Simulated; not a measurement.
**Cs2HgO2: scans of the energy surface**

Method: DFT PBEsol, scalar-relativistic, plane waves, PAW.

## Step 1: Starting point

Symmetry: I4/mmm, No. 139, tetragonal system. Conventional cell: a = 4.385 Å, b = 4.385 Å, c = 14.347 Å, α = 90.00°, β = 90.00°, γ = 90.00°. Cs (site symmetry 4mm) has 5 O at 2.85 to 3.13 Å as nearest neighbours. Hg (site symmetry 4/mmm) has 2 O at 1.96 Å as nearest neighbours. O (site symmetry 4mm) has 1 Hg at 1.96 Å as nearest neighbours.

As a file:

```cif
data_structure
_symmetry_space_group_name_H-M 'I4/mmm'
_symmetry_Int_Tables_number 139
_cell_length_a 4.3845
_cell_length_b 4.3845
_cell_length_c 14.3465
_cell_angle_alpha 90.000
_cell_angle_beta 90.000
_cell_angle_gamma 90.000
_cell_volume 275.80
loop_
_atom_site_label
_atom_site_type_symbol
_atom_site_symmetry_multiplicity
_atom_site_Wyckoff_symbol
_atom_site_fract_x
_atom_site_fract_y
_atom_site_fract_z
_atom_site_occupancy
Cs1 Cs 4 e 0.00000 0.00000 0.33530 1
Hg1 Hg 2 a 0.00000 0.00000 0.00000 1
O1 O 4 e 0.00000 0.00000 0.13658 1
```

This cell was relaxed beforehand with the same method: volume 27.58 Å³/atom, gap on the mesh 2.23 eV.

## Step 2: Zero of the scan

File input.yaml:

```yaml
crystal:
  lattice:
    - [-2.1922743446, 2.1922743446, 7.1732580738]
    - [2.1922743446, -2.1922743446, 7.1732580738]
    - [2.1922743446, 2.1922743446, -7.1732580738]
  atoms:
    - { symbol: Cs, position: [0.3352983527, 0.3352983527, 0.0] }
    - { symbol: Cs, position: [0.6647016473, 0.6647016473, 0.0] }
    - { symbol: Hg, position: [0.0, 0.0, 0.0] }
    - { symbol: O, position: [0.1365761996, 0.1365761996, 0.0] }
    - { symbol: O, position: [0.8634238004, 0.8634238004, 0.0] }
basis:
  ecutwfc: 420
kpoints:
  mp_grid: { grid: [10, 10, 10] }
hamiltonian:
  xc: pbesol
scf:
  occupations: { method: gaussian, width: 0.05 }
output:
  forces: true
  stress: true
  eigenvalues: true
```

On the command line:

```bash
dft run input.yaml --threads 2 --pin off --max-ram 5120MiB --backend cpu --events-out ev --progress --plain --runs-dir out
```

Q: Estimate wall time and peak memory on 2 threads of Intel Xeon 6975P-C (Granite Rapids), shared host.

About 5.4 s, with a peak of 0.69 GiB.
